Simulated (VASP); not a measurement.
# H₂: bond curve in the RPA

H₂, molecule in box, 2 atoms in the cell. PBE, RPA total energies; PAW potentials H_GW (PBE set).

## Input

INCAR.step1:
```
  ALGO = Normal
  EDIFF = 1E-8
  ENCUT = 300
  GGA = PE
  ISMEAR = 0
  LASPH = True
  LCHARG = False
  LREAL = False
  LWAVE = True
  PREC = Accurate
  SIGMA = 0.01
```

INCAR.step2:
```
  AEXX = 1.0
  AGGAC = 0.0
  ALDAC = 0.0
  ALGO = Eigenval
  EDIFF = 1E-8
  ENCUT = 300
  GGA = PE
  HFRCUT = -1
  ISMEAR = 0
  LASPH = True
  LCHARG = False
  LHFCALC = True
  LREAL = False
  LWAVE = False
  NELM = 1
  PREC = Accurate
  PRECFOCK = Fast
  SIGMA = 0.01
```

INCAR.step3:
```
  ALGO = ACFDT
  EDIFF = 1E-8
  ENCUT = 300
  GGA = PE
  ISMEAR = 0
  LASPH = True
  LCHARG = False
  LREAL = False
  LWAVE = False
  NOMEGA = 8
  PREC = Accurate
  PRECFOCK = Fast
  SIGMA = 0.01
```

KPOINTS:
```
k-points
0
Gamma
  1 1 1
```

POSCAR.step1:
```
H
1.0
    8.0000000000      0.0000000000      0.0000000000
    0.0000000000      8.0000000000      0.0000000000
    0.0000000000      0.0000000000      8.4000000000
H
2
Direct
    0.5000000000      0.5000000000      0.4582500000
    0.5000000000      0.5000000000      0.5417500000
```

POSCAR.step4:
```
H
1.0
    8.0000000000      0.0000000000      0.0000000000
    0.0000000000      8.0000000000      0.0000000000
    0.0000000000      0.0000000000      8.4000000000
H
2
Direct
    0.5000000000      0.5000000000      0.4555892857
    0.5000000000      0.5000000000      0.5444107143
```

POSCAR.step7:
```
H
1.0
    8.0000000000      0.0000000000      0.0000000000
    0.0000000000      8.0000000000      0.0000000000
    0.0000000000      0.0000000000      8.4000000000
H
2
Direct
    0.5000000000      0.5000000000      0.4533630952
    0.5000000000      0.5000000000      0.5466369048
```

POSCAR.step10:
```
H
1.0
    8.0000000000      0.0000000000      0.0000000000
    0.0000000000      8.0000000000      0.0000000000
    0.0000000000      0.0000000000      8.4000000000
H
2
Direct
    0.5000000000      0.5000000000      0.4502559524
    0.5000000000      0.5000000000      0.5497440476
```

POSCAR.step13:
```
H
1.0
    8.0000000000      0.0000000000      0.0000000000
    0.0000000000      8.0000000000      0.0000000000
    0.0000000000      0.0000000000      8.4000000000
H
2
Direct
    0.5000000000      0.5000000000      0.4422619048
    0.5000000000      0.5000000000      0.5577380952
```

Commands (each step's output is kept before the next begins):
```
cat potpaw_PBE.64/H_GW/POTCAR > POTCAR
cp INCAR.step1 INCAR
cp POSCAR.step1 POSCAR
mpirun -np 8 vasp_gam > vasp.out
cp INCAR.step2 INCAR
mpirun -np 8 vasp_gam > vasp.out
rm WAVECAR CHG
cp INCAR.step3 INCAR
mpirun -np 8 vasp_gam > vasp.out
rm WAVECAR CHG
cp INCAR.step1 INCAR
cp POSCAR.step4 POSCAR
mpirun -np 8 vasp_gam > vasp.out
cp INCAR.step2 INCAR
mpirun -np 8 vasp_gam > vasp.out
rm WAVECAR CHG
cp INCAR.step3 INCAR
mpirun -np 8 vasp_gam > vasp.out
rm WAVECAR CHG
cp INCAR.step1 INCAR
cp POSCAR.step7 POSCAR
mpirun -np 8 vasp_gam > vasp.out
cp INCAR.step2 INCAR
mpirun -np 8 vasp_gam > vasp.out
rm WAVECAR CHG
cp INCAR.step3 INCAR
mpirun -np 8 vasp_gam > vasp.out
rm WAVECAR CHG
cp INCAR.step1 INCAR
cp POSCAR.step10 POSCAR
mpirun -np 8 vasp_gam > vasp.out
cp INCAR.step2 INCAR
mpirun -np 8 vasp_gam > vasp.out
rm WAVECAR CHG
cp INCAR.step3 INCAR
mpirun -np 8 vasp_gam > vasp.out
rm WAVECAR CHG
cp INCAR.step1 INCAR
cp POSCAR.step13 POSCAR
mpirun -np 8 vasp_gam > vasp.out
cp INCAR.step2 INCAR
mpirun -np 8 vasp_gam > vasp.out
rm WAVECAR CHG
cp INCAR.step3 INCAR
mpirun -np 8 vasp_gam > vasp.out
```

## Result

- RPA: depth below the longest distance (meV/atom): 266
- PBE: depth below the longest distance (meV/atom): 239
- Exact exchange without correlation: depth below the longest distance (meV/atom): 324

Energy from the last point (meV/atom) against distance:

| A, bond length | PBE | Exact exchange, no correlation | RPA |
|---|---|---|---|
| 0.7014 | -212.9 | -312.1 | -246.2 |
| 0.7461 | -238.3 | -322.8 | -266.2 |
| 0.7835 | -233.4 | -304.8 | -256.2 |
| 0.8357 | -196.9 | -249.2 | -212.4 |
| 0.97 | 0 | 0 | 0 |

Distance at the minimum: RPA 0.75 Å, PBE 0.76 Å.

Limits: The box is 8 Å wide, so the molecule feels its copies and the curve isn't quite that of a free one.

VASP 6.6.1 took 2320 s on 8 cores (Intel Xeon Platinum 8488C (Sapphire Rapids)), a shared host.
